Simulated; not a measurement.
Cu Kα1 powder pattern (kinematic, no thermal factors).
| 2θ (°) | relative intensity |
| --- | --- |
| 11.37 | 40 |
| 22.86 | 22 |
| 28.86 | 4 |
| 31.11 | 100 |
| 37.13 | 49 |
| 45.65 | 37 |
| 46.70 | 9 |
| 51.14 | 25 |
| 52.57 | 5 |
| 55.84 | 6 |
| 56.71 | 11 |
| 59.40 | 3 |
| 61.08 | 14 |
| 64.87 | 9 |
| 67.37 | 6 |
| 70.95 | 10 |
| 71.75 | 14 |
| 79.11 | 2 |
| 80.28 | 6 |
| 82.16 | 6 |
| 83.63 | 11 |
| 87.02 | 8 |
| 89.30 | 3 |

The pattern is computed from a structure relaxed with DFT PBE, scalar-relativistic, plane waves, PAW. Collinear spin, ending at 0.7 μB a primitive cell. Its elements are Mo, Te, V.

Give the structure.

V2Te6Mo.
Space group R-3:H (No. 148). a = 6.182 Å, b = 6.182 Å, c = 23.319 Å, α = 90.00°, β = 90.00°, γ = 120.00°
```json
{"atom": "V", "site": "6c", "symmetry": "3.", "x": "0.0000", "y": "0.0000", "z": "0.3333"}
{"atom": "Te", "site": "18f", "symmetry": "1", "x": "0.0059", "y": "0.3333", "z": "0.2572"}
{"atom": "Mo", "site": "3a", "symmetry": "-3.", "x": "0.0000", "y": "0.0000", "z": "0.0000"}
```

A pattern alone doesn't exclude other cells with like lines; this is the one computed.

Another cell of V2Te6Mo relaxed alike, in P-6m2, lies 52 meV/atom lower, so this cell isn't the stable form at this level.

It was reached by relaxing an invented guess, and it needn't be the stable form of this composition. No dispersion correction is applied, so the spacing between layers, chains or molecules is poorly fixed.

Cost: 3 of the runs behind this (inputs of 9 atoms) took 3.7 to 17 min of wall time each, on 4 threads of AMD EPYC (Zen 3) or Arm Neoverse V2. Launch command: `dft run input.yaml --threads 4 --pin off --max-ram 8192MiB --backend cpu --events-out ev --progress --plain --runs-dir out`. The hosts were shared, so the times are rough. The program was a development build.
